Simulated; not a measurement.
## Polymorphs of Hf2H5

Computed with DFT PBE, scalar-relativistic, plane waves, PAW. All cells share a 420 eV cutoff and Γ-centred k meshes spaced at most about 0.3 Å⁻¹ (about 0.25 or finer for metals, 2π included). No spin polarisation.

Energies over the elements count from the elements' standard structures at the same level (H₂ as a molecule), with no fitted energy shifts.

All energies are static (0 K, no zero-point motion). Larger cells and other orderings weren't all tried, so the list isn't exhaustive. For metals, differences of a few meV/atom aren't resolved. No dispersion correction is applied, so the spacing and binding between layers, chains or molecules are poorly described (P-3m1), and this can change margins and order among such cells. These runs have no spin–orbit coupling, which can matter for Hf. With hydrogen, zero-point motion can shift formation energies by some tens of meV/atom.

Invented guesses were relaxed alike, and ends that match in structure were merged. ΔE counts from the first row. Coordination counts H atoms around Hf (those within 1.25 times the shortest such distance or 1.15 times the sum of covalent radii; a plus sign parts nearer from farther groups; a slash parts the counts of unlike sites).

```tsv
#	reached from	type and space group	atoms	Å³/atom	coordination	ΔE (meV/atom)	gap on mesh (eV)
1	a cell proposed by chemical analogy	P-3m1 (No. 164)	14	10.5	Hf 7/8	0	0.00
2	a cell proposed by chemical analogy	I4_1/amd (No. 141)	14	7.7	Hf 11	6	0.00
3	Ta2O5 type (C2)	C2 (No. 5)	7	7.9	Hf 9	8	0.00
4	a cell proposed by chemical analogy	P4/mmm (No. 123)	7	7.7	Hf 8+2/8+4	13	0.00
5	Cu5Ge2 type (R3m)	R3m (No. 160)	7	8.0	Hf 7/11	16	0.00
6	random cell	Immm (No. 71)	7	11.4	Hf 7	18	0.00
```

The first two are tied within the noise. The first: Space group P-3m1 (No. 164), trigonal, a = 3.209 Å, c = 16.544 Å. Around Hf on its first site lie 8 H at 2.02–2.12 Å and 6 Hf at 3.21 Å; Hf on its second site is surrounded by 7 H at 2.01–2.07 Å and 6 Hf at 3.21 Å; H on its first site has 1 H at 0.75 Å; H on its second site has 4 Hf at 2.02–2.10 Å, 3 H at 2.25 Å and 3 H at 2.50 Å; H on its third site is surrounded by 4 Hf at 2.04 Å, 3 H at 2.24 Å and 3 H at 2.50 Å; 2 more sites not described. Its energy over the elements is −0.31 eV/atom. It lies below the elements, which doesn't yet make it stable against other compounds or structures. An observed structure of this formula, if there is one, may be missing.

```cif
data_structure
_symmetry_space_group_name_H-M 'P-3m1'
_symmetry_Int_Tables_number 164
_cell_length_a 3.2089
_cell_length_b 3.2089
_cell_length_c 16.5439
_cell_angle_alpha 90.000
_cell_angle_beta 90.000
_cell_angle_gamma 120.000
_cell_volume 147.53
loop_
_atom_site_label
_atom_site_type_symbol
_atom_site_symmetry_multiplicity
_atom_site_Wyckoff_symbol
_atom_site_fract_x
_atom_site_fract_y
_atom_site_fract_z
_atom_site_occupancy
Hf1 Hf 2 d 0.33333 0.66667 0.58809 1
Hf2 Hf 2 c 0.00000 0.00000 0.76320 1
H1 H 2 c 0.00000 0.00000 0.02273 1
H2 H 2 d 0.66667 0.33333 0.53879 1
H3 H 2 c 0.00000 0.00000 0.63987 1
H4 H 2 d 0.33333 0.66667 0.71603 1
H5 H 2 d 0.66667 0.33333 0.81968 1
```

The second: Space group I4_1/amd (No. 141), tetragonal, a = 4.808 Å, c = 9.295 Å. Hf has 8 H at 2.04–2.09 Å, 1 H at 2.26 Å and 2 H at 2.40 Å; around H on a site of symmetry 2 lie 4 Hf at 2.04–2.09 Å, 7 H at 2.12–2.40 Å and 1 H at 2.60 Å; H on a site of symmetry -4m2 has 8 H at 2.12 Å, 2 Hf at 2.26 Å and 4 Hf at 2.40 Å. Counting H atoms around Hf, the first has Hf 7/8 and the second has Hf 11. The first holds H–H pairs as short as in free H₂ molecules (shortest 0.75 Å); in the second the shortest H–H distance is 2.12 Å. Cells relaxed within their symmetry can be saddle points.
